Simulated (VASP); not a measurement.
**CsH (strained rocksalt), r²SCAN single-point calculation: the unnamed code's output and VASP's**

```cif
data_structure
_symmetry_space_group_name_H-M 'P 1'
_symmetry_Int_Tables_number 1
_cell_length_a 4.5105
_cell_length_b 4.5105
_cell_length_c 4.5750
_cell_angle_alpha 59.526
_cell_angle_beta 59.526
_cell_angle_gamma 59.050
_cell_volume 64.87
loop_
_atom_site_label
_atom_site_type_symbol
_atom_site_fract_x
_atom_site_fract_y
_atom_site_fract_z
_atom_site_occupancy
Cs1 Cs 0.00000 0.00000 0.00000 1
H1 H 0.50000 0.50000 0.50000 1
```

The unnamed code printed

```
SCF 1 converged in 6 iterations: F = -5702.389921 eV  dr2 = 5.14e-10
  greatest PAW one-centre occupation: 0.914 electrons in one spin orbital (limit 2), on the Cs atom at site 0 (counted from 0), in its partial waves of l = 0
NSCF: frozen V_eff on 8 k-points
SCF converged after 6 iterations
Free energy (F): -5702.389921 eV
Harris-Foulkes:  -5702.389921 eV  (|F-HF|=3.03e-9)
Internal energy: -5702.389921 eV  (E = F + TS)
E sigma→0 (E₀):  -5702.389921 eV
Fermi energy:    3.056437 eV
--- Per-component energies (eV) ---
  E_band       = -65.634824
  E_kinetic    = 155.544862
  E_local      = -264.853736  (includes V_loc(G=0)·N_el)
  E_nonlocal   = 30.523759
  E_hartree    = 88.389563
  E_xc         = -171.829638
  E_vxc        = -150.522938  (∫ρ·V_xc dr)
  E_paw        = -5093.698945  (= ΣΔE_a)
  E_vpaw       = -20.289589  (= ΣTr[D̂ρ^β])
  E_aug_tail   = -0.000389  (compensation charges beyond the density's cutoff)
  E_vtau       = 7.184294  (kinetic-family band-sum trace: ∫τ·v_τ [+ j·A + Jᵃ·Aᵃ] dr)
  E_ewald      = -446.515275
  E_core_change = 0.049879  (= ΣΔE_core)
  E_smearing   = -0.000000  (= −TS)
  E_closure    = -0.000000  (closes the sum)
  Σ components = -5702.389921   (vs F -5702.389921, Δ=0.00e0)
--- Forces (eV/Å), atoms counted from 1 ---
  atom   1  Cs    -0.00000000    -0.00000000    -0.00000000
  atom   2  H      0.00000000     0.00000000    -0.00000000
  max |Σ_I F_I| component: 3.45e-31 eV/Å
--- Stress (GPa, compression-positive) ---
        0.002779      -0.133070       0.000000
       -0.133070       0.002779       0.000000
       -0.000000       0.000000      -0.002237
  P = ⅓ Tr σ = 0.0011 GPa (0.011 kbar)
--- Band table (eV; the first three rows and the last of 95) ---
  k-point 0: bands = ["-19.0004", "-5.1087", "-5.1021", "-5.0927", "1.4159", "8.6226", "8.7289", "8.8868", "9.4172"]
  k-point 1: bands = ["-18.9893", "-5.2420", "-5.1159", "-5.1064", "1.6435", "8.1102", "8.7812", "8.9924", "9.2600"]
  k-point 2: bands = ["-18.9624", "-5.5436", "-5.1435", "-5.1391", "2.1898", "7.0238", "8.7172", "8.9152", "9.4158"]
  k-point 94: bands = ["-18.8941", "-5.8062", "-5.3889", "-5.3488", "1.9167", "6.5673", "9.1145", "11.6830", "11.7068"]
```

Datasets and cutoffs are each program's own. VASP's cell holds 10 valence electrons and the unnamed code's 10. The unnamed code's stress includes a Pulay correction; VASP's doesn't.

Task: What does VASP give for the same cell and level of theory?

Result: gap between bands v and c 2.66 eV; least direct gap 2.66 eV; pressure 0.0 GPa.

From OUTCAR

```
k-points           NKPTS =     95   k-points in BZ     NKDIM =     95   number of bands    NBANDS=     12

   NELECT =      10.0000    total number of electrons

   dimension x,y,z NGX =    36 NGY =   36 NGZ =   36
   dimension x,y,z NGXF=    72 NGYF=   72 NGZF=   72

  energy-cutoff  :      520.00
  volume of cell :       64.87
      direct lattice vectors                 reciprocal lattice vectors
     0.045765974  3.189266458  3.189266458    -0.159058350  0.159058350  0.156775863
     3.189266458  0.045765974  3.189266458     0.159058350 -0.159058350  0.156775863
     3.235032432  3.235032432  0.000000000     0.154557956  0.154557956 -0.156775863

 k-points in reciprocal lattice and weights: KPOINTS created by Atomic Simulation Env
   0.00000000  0.00000000  0.00000000       0.002
   0.12500000  0.00000000  0.00000000       0.008
   0.25000000  0.00000000  0.00000000       0.008
   0.37500000 -0.00000000  0.00000000       0.008
   0.50000000  0.00000000  0.00000000       0.004
   0.12500000  0.12500000  0.00000000       0.004
   0.25000000  0.12500000  0.00000000       0.008
   0.37500000  0.12500000  0.00000000       0.008
   ...

 E-fermi :  -0.0669

 k-point     1 :       0.0000    0.0000    0.0000
  band No.  band energies     occupation
      1     -22.1919      2.00000
      2      -8.2847      2.00000
      3      -8.2785      2.00000
      4      -8.2694      2.00000
      5      -1.7652      2.00000
      6       5.4421      0.00000
      7       5.5479      0.00000
      8       5.7056      0.00000
      9       6.2346      0.00000
     10       7.4842      0.00000
     11       7.4847      0.00000
     12       9.1135      0.00000

 k-point     2 :       0.1250    0.0000    0.0000
  band No.  band energies     occupation
      1     -22.1795      2.00000
      2      -8.4148      2.00000
      3      -8.2983      2.00000
      4      -8.2915      2.00000
      5      -1.5322      2.00000
      6       5.1079      0.00000
      7       5.5661      0.00000
      8       5.7291      0.00000
      9       6.0507      0.00000
     10       7.0919      0.00000
     11       7.1192      0.00000
     12       9.8455      0.00000

 k-point     3 :       0.2500    0.0000    0.0000
  band No.  band energies     occupation
      1     -22.1494      2.00000
      2      -8.7307      2.00000
      3      -8.3307      2.00000
      4      -8.3295      2.00000
      5      -0.9759      2.00000
      6       3.9350      0.00000
      7       5.5159      0.00000
      8       5.7055      0.00000
      9       6.2400      0.00000
     10       7.0937      0.00000
     11       7.1758      0.00000
     12      11.4407      0.00000

 k-point     4 :       0.3750   -0.0000    0.0000
  band No.  band energies     occupation
      1     -22.1190      2.00000
      2      -9.0161      2.00000
      3      -8.3667      2.00000
      4      -8.3625      2.00000
      5      -0.3884      2.00000
      6       2.9567      0.00000
      7       5.1610      0.00000
      8       5.3431      0.00000
      9       6.9807      0.00000
     10       7.9889      0.00000
     11       8.1284      0.00000
     12      11.5360      0.00000

 k-point     5 :       0.5000    0.0000    0.0000
  band No.  band energies     occupation
      1     -22.1063      2.00000
      2      -9.1272      2.00000
      3      -8.3818      2.00000
      4      -8.3755      2.00000
      5      -0.1102      2.00000
      6       2.5486      0.00000
      7       5.0066      0.00000
      8       5.1890      0.00000
      9       7.6759      0.00000
     10       8.6997      0.00000
     11       8.8518      0.00000
     12      10.3414      0.00000

 k-point     6 :       0.1250    0.1250    0.0000
  band No.  band energies     occupation
      1     -22.1764      2.00000
      2      -8.4153      2.00000
      3      -8.3273      2.00000
      4      -8.3081      2.00000
      5      -1.4812      2.00000
      6       5.0090      0.00000
      7       5.5219      0.00000
      8       5.6665      0.00000
      9       5.9128      0.00000
     10       7.0953      0.00000
     11       7.6450      0.00000
     12      10.0969      0.00000

 k-point     7 :       0.2500    0.1250    0.0000
  band No.  band energies     occupation
      1     -22.1529      2.00000
      2      -8.6364      2.00000
      3      -8.3703      2.00000
      4      -8.3467      2.00000
      5      -1.1036      2.00000
      6       4.3783      0.00000
      7       4.8822      0.00000
      8       5.8175      0.00000
      9       6.5011      0.00000
     10       7.0574      0.00000
     11       7.7106      0.00000
     12      11.0678      0.00000

 ...

  Total        0.0107964      0.0107964      0.0087124     -0.0539369      0.0000000      0.0000000
  in kB        0.2666715      0.2666715      0.2151974     -1.3322431      0.0000000      0.0000000
  external PRESSURE =       0.2495134 kB  Pullay stress =       0.0000000 kB

 POSITION                                       TOTAL-FORCE (eV/Angst)
 -----------------------------------------------------------------------------------
      0.00000      0.00000      0.00000         0.000000      0.000000      0.000000
      3.23503      3.23503      3.18927        -0.000000     -0.000000      0.000000
 -----------------------------------------------------------------------------------
    total drift:                               -0.000000      0.000000      0.000000

  FREE ENERGIE OF THE ION-ELECTRON SYSTEM (eV)
  ---------------------------------------------------
  free  energy   TOTEN  =       -28.9880386590 eV

  energy  without entropy=      -28.9880386590  energy(sigma->0) =      -28.98803866
```

Timing: the r2SCAN single point behind this (2 atoms in its input) took 2 min of wall time on one MPI rank of Intel Xeon 6975P-C. Command: `mpirun -np 1 vasp_std`. The host was shared with other jobs.
